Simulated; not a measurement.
Input and command of a plane-wave DFT calculation:

```yaml
crystal:
  lattice:
    - [4.9765146041, 0.0, 0.0]
    - [0.0, 6.0737976694, 0.0]
    - [0.0, 0.0, 3.7916728289]
  atoms:
    - { symbol: Sr, position: [0.0, 0.0, 0.0] }
    - { symbol: Sr, position: [0.5, 0.5, 0.5] }
    - { symbol: Pd, position: [0.2004, 0.3787, 0.0] }
    - { symbol: Pd, position: [0.7996, 0.6213, 0.0] }
    - { symbol: Pd, position: [0.7004, 0.1213, 0.5] }
    - { symbol: Pd, position: [0.2996, 0.8787, 0.5] }
basis:
  ecutwfc: 420
kpoints:
  mp_grid: { grid: [4, 4, 6] }
hamiltonian:
  xc: pbe
scf:
  occupations: { method: gaussian, width: 0.1 }
  lower_state_search: "off"
output:
  forces: true
  stress: true
  eigenvalues: true
```

```bash
dft run input.yaml --threads 1 --pin off --max-ram 2560MiB --backend cpu --events-out ev --progress --plain --runs-dir out
```

Processor: Arm Neoverse V2, 1 thread, on a host shared with other jobs.

How long does it run, and how much memory does it take?

About 10 s on 1 thread of Arm Neoverse V2 (shared host), peak memory 0.45 GiB. It solves 56 bands at 36 k points (the mesh reduced by the symmetry that the task leaves, which can be less than the crystal's) with about 2249 plane waves, in 8 SCF iterations.
